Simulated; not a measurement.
CaFCl (Janus 2H monolayer), relaxed with r2SCAN. In-plane lattice: a = 3.631 Å, b = 3.631 Å, γ = 120.0°; thickness between the outer nuclei 2.80 Å. Ca is surrounded by 3 F at 2.35 Å and 3 Cl at 2.72 Å; F is surrounded by 3 Ca at 2.35 Å and 1 Cl at 2.80 Å; Cl is surrounded by 3 Ca at 2.72 Å and 1 F at 2.80 Å.

The questions ask for values computed with an electronic-structure code on this geometry. No spin polarisation and no zero-point or thermal motion; the cell was built from a prototype and may be hypothetical.

Given (12×12×1 mesh): The PBE gap is direct at Γ: 4.63 eV.

(1) What does r2SCAN give for the gap (12×12×1 mesh)?

(2) What does HSE06 give for the gap (6×6×1 mesh)?

(3) How does the gap change from PBE to LC-ωPBE (6×6×1)?

(4) Order these levels by the gap that they give, smallest first.
A. PBE
B. LDA
C. Hartree-Fock
D. r2SCAN
E. PBE0
F. HSE06
G. LC-ωPBE

(5) Roughly how does the cost of the LC-ωPBE run (6×6×1) compare with r2SCAN's (12×12×1)?

Results:

(1) The r2SCAN gap is indirect, 5.18 eV (Γ to M), below the direct gap of 5.19 eV at Γ. Least and direct gap differ so little that the kind isn't settled. A second conduction valley, at Γ, lies only 15 meV higher, so their order isn't settled. The gap differs by +0.55 eV from PBE's.

(2) With HSE06 the gap is 5.83 eV and direct, at Γ. The gap differs by +1.20 eV from PBE's.

(3) With LC-ωPBE the gap is 10.53 eV and direct, at Γ. The gap differs by +5.90 eV from PBE's.

(4) B (4.40 eV), A (4.63 eV), D (5.18 eV), F (5.83 eV), E (6.55 eV), G (10.53 eV), C (10.73 eV).

(5) About 12 times as much (4 core-minutes against 19 core-seconds, on 4 threads of AMD EPYC 9R45 96-Core Processor (Zen 5) (shared host)).

The meshes of the hybrids are coarse, so their gaps aren't converged to the digits shown.
